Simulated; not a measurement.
**Calculated ¹¹⁵In nuclear quadrupole resonance for InP under strain**

Cell: an entry of the Crystallography Open Database (COD), relaxed with PBE at fixed cell and then changed (z compressed by 3 %, ions relaxed).

```cif
data_structure
_symmetry_space_group_name_H-M 'P 1'
_symmetry_Int_Tables_number 1
_cell_length_a 4.0880
_cell_length_b 4.0880
_cell_length_c 4.1498
_cell_angle_alpha 59.499
_cell_angle_beta 59.499
_cell_angle_gamma 61.002
_cell_volume 49.02
loop_
_atom_site_label
_atom_site_type_symbol
_atom_site_fract_x
_atom_site_fract_y
_atom_site_fract_z
_atom_site_occupancy
In1 In 0.00000 0.00000 0.00000 1
P2 P 0.25000 0.25000 0.25000 1
```

Atom numbers follow the list; atoms alike are taken as one site, whose name carries the number of the first.

Method: Kohn–Sham DFT, PBE, plane waves and PAW, scalar-relativistic, 420 eV cutoff, Γ-centred 13×13×13 k-points, Fermi–Dirac smearing 0.02 eV.

¹¹⁵In: I = 9/2, Q = 772.0 mb (year-2017 value). Static lattice, zero field.

(1) The simulated lines lie at 0.955, 1.91, 2.86, 3.82 MHz. What are |C_Q|, η and |V_zz| at In?

Results:

(1) For I = 9/2 and η = 0 the lines are |C_Q|/24 times 1, 2, 3 and 4; η shifts the lowest up most. Here |C_Q| = 22.9 MHz, η = 0.00 and |V_zz| = 1.23 × 10²¹ V/m². The calculation gives V_zz positive; the lines don't show the sign. The site has 4 P at 2.52 Å.

An axis of threefold or higher order runs through In, so V_zz lies along it and η is zero.

Without spin–orbit coupling (the program notes it for In) the gradients can shift by some per cent, and by up to a factor of two, as the program warns. At this changed cell the PBE pressure is 5 GPa.

Run time: the run behind this (2 atoms in its input) needed 14 s of wall time on one thread of Intel Xeon Platinum 8488C (Sapphire Rapids), with a peak memory of 0.57 GiB. The command was `dft run input.yaml --threads 1 --pin off --max-ram 3072MiB --backend cpu --events-out ev --progress --plain --runs-dir out`. The host was shared with other jobs. The program was a development build.
